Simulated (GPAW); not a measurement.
# PtS (F-43m) in GPAW: convergence with convergence criteria

Aim: find how far convergence criteria must go before the results for PtS settle, at PBE. This setting moves, with any that are tied to it; all else stays.

All numbers are computed with GPAW 26.7.0; they aren't measurements. Logs are shortened: lines on timing, memory, paths and dates and some standing lists are left out, and cuts for length are marked. The log counts tension as positive stress, the text compression.

## 1. The structure

Symmetry: F-43m, No. 216, cubic system. The conventional cell has a = 5.791 Å, b = 5.791 Å, c = 5.791 Å, α = 90.00°, β = 90.00°, γ = 90.00°. Pt (site symmetry -43m) is surrounded by 4 S at 2.51 Å. Around S (site symmetry -43m) lie 4 Pt at 2.51 Å.

The cell comes from a database or a generator and needn't be the stable form of this composition.

## 2. With convergence criteria density=0.001 energy=0.01 eigenstates=0.0001

Contents of run.py:

```python
from ase import Atoms
from ase.dft.bandgap import bandgap
from ase.io import write
from ase.units import GPa
from gpaw import GPAW, PW

atoms = Atoms(['Pt', 'S'],
              cell=[[0.0, 2.89540833, 2.89540833],
                    [2.89540833, 0.0, 2.89540833],
                    [2.89540833, 2.89540833, 0.0]],
              scaled_positions=[[0.0, 0.0, 0.0],
                                [0.25, 0.25, 0.25]],
              pbc=True)

calc = GPAW(mode=PW(600),
            xc='PBE',
            kpts={'size': (8, 8, 8), 'gamma': True},
            occupations={'name': 'fermi-dirac', 'width': 0.05},
            nbands=22,
            convergence={'density': 0.001, 'energy': 0.01, 'eigenstates': 0.0001},
            maxiter=100,
            txt='gpaw.txt')
atoms.calc = calc
energy = atoms.get_potential_energy()
forces = atoms.get_forces()
stress = atoms.get_stress()
calc.write('gs.gpw')
write('result.traj', atoms)
print(f'Energy: {energy:.6f} eV')
print('Forces (eV/A):')
print(forces.round(4))
print('Stress (GPa):', (stress / GPa).round(3))
print('Fermi level:', round(calc.get_fermi_level(), 4), 'eV')
print(f'Gap: {bandgap(calc)[0]:.4f} eV, direct: {bandgap(calc, direct=True)[0]:.4f} eV')
```

Potentials or basis: GPAW PAW data sets (gpaw-data 1.2.1), pw.

Started as:

```bash
> OMP_NUM_THREADS=1 python run.py
```

Run time: 14 s. Hardware: 1 thread of Arm Neoverse V2, shared host; peak memory 0.16 GiB.

What came out:

| Property | Result |
| --- | --- |
| Free energy | -10.0376 eV |
| Pressure | -13.4 GPa |
| Band gap on the k mesh | none (metal or under the smearing width) |

## 3. With convergence criteria default

run.py, as its differences from that of step 2:

```diff
@@ -19,3 +19,2 @@
             nbands=22,
-            convergence={'density': 0.001, 'energy': 0.01, 'eigenstates': 0.0001},
             maxiter=100,
```

Potentials or basis: GPAW PAW data sets (gpaw-data 1.2.1), pw.

Started as:

```bash
> OMP_NUM_THREADS=1 python run.py
```

Run time: 18 s. Hardware: 1 thread of Arm Neoverse V2, shared host; peak memory 0.16 GiB.

Results (log left out):

```yaml
Free_energy: -10.0376 eV
Pressure: -13.3 GPa
Band_gap_on_the_k_mesh: none (metal or under the smearing width)
```

## 4. With convergence criteria density=1e-05 energy=1e-05

run.py, as its differences from that of step 3:

```diff
@@ -19,2 +19,3 @@
             nbands=22,
+            convergence={'density': 1e-05, 'energy': 1e-05},
             maxiter=100,
```

Started as:

```bash
> OMP_NUM_THREADS=1 python run.py
```

Wall time 18 s (1 thread of Arm Neoverse V2, shared host); peak memory 0.16 GiB.

The run converged. Its results:

```
Free energy            : -10.0376 eV
Pressure               : -13.3 GPa
Band gap on the k mesh : none (metal or under the smearing width)
```

## 5. With convergence criteria density=1e-05 forces=0.0001

run.py, as its differences from that of step 4:

```diff
@@ -19,3 +19,3 @@
             nbands=22,
-            convergence={'density': 1e-05, 'energy': 1e-05},
+            convergence={'density': 1e-05, 'forces': 0.0001},
             maxiter=100,
```

Started as:

```bash
> OMP_NUM_THREADS=1 python run.py
```

Run time: 19 s. Hardware: 1 thread of Arm Neoverse V2, shared host; peak memory 0.16 GiB.

The run converged. Its results:

```
Free energy            : -10.0376 eV
Pressure               : -13.3 GPa
Band gap on the k mesh : none (metal or under the smearing width)
```

## 6. With convergence criteria density=1e-06 energy=1e-06 eigenstates=1e-10

run.py, as its differences from that of step 5:

```diff
@@ -19,3 +19,3 @@
             nbands=22,
-            convergence={'density': 1e-05, 'forces': 0.0001},
+            convergence={'density': 1e-06, 'energy': 1e-06, 'eigenstates': 1e-10},
             maxiter=100,
```

Potentials or basis: GPAW PAW data sets (gpaw-data 1.2.1), pw.

Started as:

```bash
> OMP_NUM_THREADS=1 python run.py
```

gpaw.txt:

```text
__  _  _
 | _ |_)|_||  |
 |__||  | ||/\| - 26.7.0

Input parameters:
  mode=PW(ecut=600.0),
  convergence={'density': 1e-06, 'energy': 1e-06, 'eigenstates': 1e-10},
  kpts=MonkhorstPack(size=(8, 8, 8), gamma=True),
  maxiter=100,
  nbands=22,
  occupations=Occupations(name='fermi-dirac', width=0.05),
  xc=XC(name='PBE')

Diagonalizing LCAO Hamiltonian
Converting LCAO to pw mode

           S

       Pt

Atoms  # Å, Bohr magnetons
|   | symbol |        x |        y |        z |    initial magnetic moments |
|---|--------|----------|----------|----------|-----------------------------|
| 0 |     Pt | 0.000000 | 0.000000 | 0.000000 | ( 0.0000,  0.0000,  0.0000) |
| 1 |      S | 1.447704 | 1.447704 | 1.447704 | ( 0.0000,  0.0000,  0.0000) |

Unit cell  # Å
| periodic |        x |        y |        z |  lengths |    angles |
|----------|----------|----------|----------|----------|-----------|
|      yes | 0.000000 | 2.895408 | 2.895408 | 4.094726 | 60.000000 |
|      yes | 2.895408 | 0.000000 | 2.895408 | 4.094726 | 60.000000 |
|      yes | 2.895408 | 2.895408 | 0.000000 | 4.094726 | 60.000000 |

Number of symmetries: 24
Symmetry operations  # r_c * U_cc + t_c -> r_c
|    | kind |            matrix            |
|----|------|------------------------------|
|  0 |  E   |  1, 0, 0,  0, 1, 0,  0, 0, 1 |
|  1 |  σ   |  1, 0, 0,  0, 0, 1,  0, 1, 0 |
|  2 |  σ   |  1, 0,-1,  0, 1,-1,  0, 0,-1 |
|  3 |  C3  |  1, 0,-1,  0, 0,-1,  0, 1,-1 |
|  4 |  C3  |  1,-1, 0,  0,-1, 1,  0,-1, 0 |
|  5 |  σ   |  1,-1, 0,  0,-1, 0,  0,-1, 1 |
|  6 |  σ   |  0, 1, 0,  1, 0, 0,  0, 0, 1 |
|  7 |  C3  |  0, 1, 0,  0, 0, 1,  1, 0, 0 |
|  8 |  C2  |  0, 1,-1,  1, 0,-1,  0, 0,-1 |
|  9 |  S4  |  0, 1,-1,  0, 0,-1,  1, 0,-1 |
| 10 |  C3  |  0, 0, 1,  1, 0, 0,  0, 1, 0 |
| 11 |  σ   |  0, 0, 1,  0, 1, 0,  1, 0, 0 |
| 12 |  S4  |  0, 0,-1,  1, 0,-1,  0, 1,-1 |
| 13 |  C3  |  0, 0,-1,  0, 1,-1,  1, 0,-1 |
| 14 |  S4  |  0,-1, 1,  1,-1, 0,  0,-1, 0 |
| 15 |  C2  |  0,-1, 1,  0,-1, 0,  1,-1, 0 |
| 16 |  C3  |  0,-1, 0,  1,-1, 0,  0,-1, 1 |
| 17 |  S4  |  0,-1, 0,  0,-1, 1,  1,-1, 0 |
| 18 |  S4  | -1, 1, 0, -1, 0, 1, -1, 0, 0 |
| 19 |  C3  | -1, 1, 0, -1, 0, 0, -1, 0, 1 |
| 20 |  C3  | -1, 0, 1, -1, 1, 0, -1, 0, 0 |
| 21 |  S4  | -1, 0, 1, -1, 0, 0, -1, 1, 0 |
| 22 |  σ   | -1, 0, 0, -1, 1, 0, -1, 0, 1 |
| 23 |  C2  | -1, 0, 0, -1, 0, 1, -1, 1, 0 |

BZ-sampling:
  Number of BZ points: 512
  Number of IBZ points: 29

  Monkhorst-Pack size: [8, 8, 8]
  Monkhorst-Pack shift: [0.0625, 0.0625, 0.0625]

K-points  # in reciprocal-cell coordinates
|     |                                coordinates |     weight |
|-----|--------------------------------------------|------------|
|   0 | (  0.00000000,   0.00000000,   0.00000000) | 0.00195312 |
|   1 | (  0.12500000,   0.12500000,   0.00000000) | 0.01171875 |
|   2 | (  0.12500000,   0.12500000,   0.12500000) | 0.01562500 |
|   3 | (  0.25000000,   0.12500000,   0.12500000) | 0.02343750 |
|   4 | (  0.25000000,   0.25000000,   0.00000000) | 0.01171875 |
|   5 | (  0.25000000,   0.25000000,   0.12500000) | 0.04687500 |
|   6 | (  0.25000000,   0.25000000,   0.25000000) | 0.01562500 |
|   7 | (  0.37500000,   0.25000000,  -0.37500000) | 0.04687500 |
|   8 | (  0.37500000,   0.25000000,   0.12500000) | 0.04687500 |
|   9 | (  0.37500000,   0.25000000,   0.25000000) | 0.04687500 |
| ... |                                            |            |
|  28 | (  0.50000000,   0.50000000,   0.50000000) | 0.00781250 |

Plane wave coefficients: 1639
Cutoff: 600.0 eV

Spin-components: 1 (collinear spins)
Bands:           22
Projectors:      11
Spin-degeneracy: 2
Datatype:        complex128

Parallelization:
  kpt:    1
  domain: 1
  band:   1

Density:
  Valence electrons: 22.0
  Components: 1
  Grid points: [24 24 24]
  Charge: 0.0  # |e|

Potential:
  Grid points: [24 24 24]

species:
  Pt:
    name:    Platinum
    Z:       78.0
    valence: 16
    core:    62
    charge:  0.0  # [|e|]
    compensation charges:
      type: gauss
      rc: 0.41  # [Å]
      lmax: 2
    cutoffs:
      filter: 2.26  # [Å]
      core: 2.26  # [Å]
    projectors
    | kind |    occ | energy [eV] | rcut [Å] |
    |------|--------|-------------|----------|
    |   6s |  1.000 |      -5.628 |    1.307 |
    |   5p |  6.000 |     -56.051 |    1.371 |
    |   6p |  0.000 |      -0.845 |    1.371 |
    |   5d |  9.000 |      -6.153 |    1.307 |
    |    s |        |      21.583 |    1.307 |
    |    d |        |      21.058 |    1.307 |

    Using partial waves for Pt as LCAO basis

  S:
    name:    Sulfur
    Z:       16.0
    valence: 6
    core:    10
    charge:  0.0  # [|e|]
    compensation charges:
      type: gauss
      rc: 0.24  # [Å]
      lmax: 2
    cutoffs:
      filter: 1.77  # [Å]
      core: 1.66  # [Å]
    projectors
    | kind |    occ | energy [eV] | rcut [Å] |
    |------|--------|-------------|----------|
    |   3s |  2.000 |     -17.254 |    0.974 |
    |   3p |  4.000 |      -7.008 |    0.979 |
    |    s |        |       9.957 |    0.974 |
    |    p |        |      20.203 |    0.979 |
    |    d |        |       0.000 |    0.900 |

    Using partial waves for S as LCAO basis

Reference energy: -511232.982665  # eV

eigensolver:
  PPCG
  Converge bands: occupied
  niter=2

density mixing:
  MSR1-Mixer
  Pratt-step length: 0.05
  Maximum mixing coefficient: 0.75
  Old densities: 10
  SVD Regularization: 0.005
  Good broyden scale: 1.0
  Trust region scale: 1.0
  Backstep threshold: 4.0
  History deletion threshold: 6.0
  Fourier metric: weight=20.0, sigma=0.015

occupation numbers:
  Fermi-Dirac:
    width: 0.0500  # eV

poisson solver:
  ecut: 4800.0  # eV

xc functional:
  name: PBE with 2 nearest neighbor stencil

convergence criteria:
- Maximum integral of absolute [dens]ity change: 1e-06 electrons / valence electron
- Maximum [total energy] change in last 3 cyles: 1e-06 eV / valence electron
- Maximum integral of absolute [eigenst]ate change: 1e-10 eV^2 / valence electron
maximum number of iterations: 100

SCF iterations
|iter     | |      energy | eigst |  dens |
|---------|-|-------------|-------|-------|
|iter:   1| |  -10.343405 | +0.21 |       |
|iter:   2| |  -10.253378 | -1.83 | -1.27 |
|iter:   3| |  -10.030804 | -2.00 | -1.34 |
|iter:   4| |  -10.027331 | -3.29 | -1.84 |
|iter:   5| |  -10.026051 | -3.38 | -2.06 |
|iter:   6| |  -10.026167 | -4.55 | -2.71 |
|iter:   7| |  -10.026197 | -5.89 | -3.40 |
|iter:   8| |  -10.026197 | -6.77 | -4.01 |
|iter:   9| |  -10.026196c| -8.59 | -5.00 |
|iter:  10| |  -10.026196c| -9.20 | -5.34 |
|iter:  11| |  -10.026196c|-10.19c| -6.27c|

Converged in 11 steps
Energy contributions relative to reference atoms: (reference = -511232.982665)

Energy contributions:
  Kinetic:         -16.920821
  Coulomb:          12.258449
  Zero:             -0.448955
  External:          0.000000
  Xc:               -4.903476
  Entropy:          -0.022788
  Spinorbit:         0.000000
  ----------------------------
  Free energy:     -10.037590
  Extrapolated:    -10.026196

dipole moment: (-22.552008, -22.552008, -22.552008)  # |e|*Ang

Fermi level: 4.538
Eigenvalues  # (at kpt = [0.000, 0.000, 0.000])
| band index |      eig [eV] | occ [0-2] |
|------------|---------------|-----------|
|          0 |       -47.666 |     2.000 |
|          1 |       -47.666 |     2.000 |
|          2 |       -47.666 |     2.000 |
|          3 |        -9.178 |     2.000 |
|          4 |        -0.333 |     2.000 |
|          5 |        -0.333 |     2.000 |
[... 9 lines left out ...]
|         15 |        11.428 |     0.000 |
|         16 |        16.259 |     0.000 |
|        ... |               |           |
|         21 |        18.520 |     0.000 |

No gap
No difference between direct/indirect transitions

Forces  # eV/Ang
|       x |        y |        z |
|---------|----------|----------|
| 0.00000 |  0.00000 | -0.00000 |  # Pt   0
| 0.00000 | -0.00000 |  0.00000 |  # S    1

Stress tensor  # eV/Ang^3
|         x |        y |         z |
|-----------|----------|-----------|
|  0.083099 | 0.000000 | -0.000000 |
|  0.000000 | 0.083099 |  0.000000 |
| -0.000000 | 0.000000 |  0.083099 |

# Writing to gs.gpw (mode='')
```

stdout:

```text
Energy: -10.026196 eV
Forces (eV/A):
[[ 0.  0. -0.]
 [ 0. -0.  0.]]
Stress (GPa): [13.314 13.314 13.314  0.    -0.     0.   ]
Fermi level: 4.5376 eV
Gap: 0.0000 eV, direct: 0.0000 eV
```

Run time: 21 s. Hardware: 1 thread of Arm Neoverse V2, shared host; peak memory 0.16 GiB.

What came out:

```
Free energy            : -10.0376 eV
Pressure               : -13.3 GPa
Band gap on the k mesh : none (metal or under the smearing width)
```

## 7. The series at a glance

```
                        convergence criteria  energy less the tightest run, at zero smearing (meV/atom)  pressure (GPa)  SCF cycles  CPU time (s)  peak memory (GiB)
density=0.001 energy=0.01 eigenstates=0.0001                                                       0.00          -13.37           7            14               0.16
                                     default                                                       0.00          -13.32           9            18               0.16
                  density=1e-05 energy=1e-05                                                       0.00          -13.32           9            18               0.16
                 density=1e-05 forces=0.0001                                                       0.00          -13.31          10            19               0.16
density=1e-06 energy=1e-06 eigenstates=1e-10                                                       0.00          -13.31          11            21               0.16
```

Against the tightest run, the energy stays within 1 meV/atom from density=0.001 energy=0.01 eigenstates=0.0001 on; the pressure stays within 0.1 GPa from density=0.001 energy=0.01 eigenstates=0.0001 on. The tightest run that finished is the yardstick and may itself not be fully converged.
